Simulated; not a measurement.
Computed with an electronic-structure code, DFT PBE, scalar-relativistic, plane waves, PAW. All cells share a 420 eV cutoff and Γ-centred k meshes spaced at most about 0.3 Å⁻¹ (about 0.25 or finer for metals, 2π included). No spin polarisation.

Temperature and zero-point effects are left out.

Problem. Which of these relaxed structures of In3S2 is the lowest in energy?
A.

Space group P4/mmm (No. 123). a = 6.254 Å, b = 6.254 Å, c = 4.942 Å, α = 90.00°, β = 90.00°, γ = 90.00°
```json
{"atom": "In", "site": "2e", "symmetry": "mmm.", "x": "0.0000", "y": "0.5000", "z": "0.5000"}
{"atom": "In", "site": "1b", "symmetry": "4/mmm", "x": "0.0000", "y": "0.0000", "z": "0.5000"}
{"atom": "S", "site": "2f", "symmetry": "mmm.", "x": "0.0000", "y": "0.5000", "z": "0.0000"}
```

B.

Space group R-3m:H (No. 166). a = 8.686 Å, b = 8.686 Å, c = 7.306 Å, α = 90.00°, β = 90.00°, γ = 120.00°
```json
{"atom": "In", "site": "9d", "symmetry": ".2/m", "x": "0.8333", "y": "0.1667", "z": "0.1667"}
{"atom": "S", "site": "6c", "symmetry": "3m", "x": "0.0000", "y": "0.0000", "z": "0.7351"}
```

C.

Space group P4/mmm (No. 123). a = 4.255 Å, b = 4.255 Å, c = 7.698 Å, α = 90.00°, β = 90.00°, γ = 90.00°
| atom | site | symmetry | x | y | z |
| --- | --- | --- | --- | --- | --- |
| In | 1a | 4/mmm | 0.0000 | 0.0000 | 0.0000 |
| In | 1b | 4/mmm | 0.0000 | 0.0000 | 0.5000 |
| In | 1d | 4/mmm | 0.5000 | 0.5000 | 0.5000 |
| S | 2h | 4mm | 0.5000 | 0.5000 | 0.1831 |

D.

Space group P6/mmm (No. 191). a = 5.476 Å, b = 5.476 Å, c = 10.624 Å, α = 90.00°, β = 90.00°, γ = 120.00°
```tsv
atom	site	symmetry	x	y	z
In	4h	3m.	0.3333	0.6667	0.7565
In	2e	6mm	0.0000	0.0000	0.7363
S	1b	6/mmm	0.0000	0.0000	0.5000
S	2c	-6m2	0.3333	0.6667	0.0000
S	1a	6/mmm	0.0000	0.0000	0.0000
```

Solution. C. The next of these, A, lies 119 meV/atom higher. Counting S atoms around In (those within 1.25 times the shortest such distance or 1.15 times the sum of covalent radii; a plus sign parts nearer from farther groups; the shortest distance is added where it is long for a bond; a slash parts the counts of unlike sites): C has In 2/8 from 3.3 Å/8 from 3.9 Å; A has In 2/8 from 4.0 Å; B has In 2; D has In 1/1+1. All come from invented guesses. Even the lowest of the cells shown lies +0.05 eV/atom against the elements.

The k mesh leaves some 4 meV/atom of noise in the energy of each metallic cell. In P4/mmm at 27.9 Å³/atom, P4/mmm at 38.7 Å³/atom, R-3m an odd number of electrons in the primitive cell allows no gap without spin; a larger cell or a magnetic state could open one. Cells relaxed within their symmetry can be saddle points. Some structure types and database cells were kept out of the candidates from the start, so a known form may be missing.
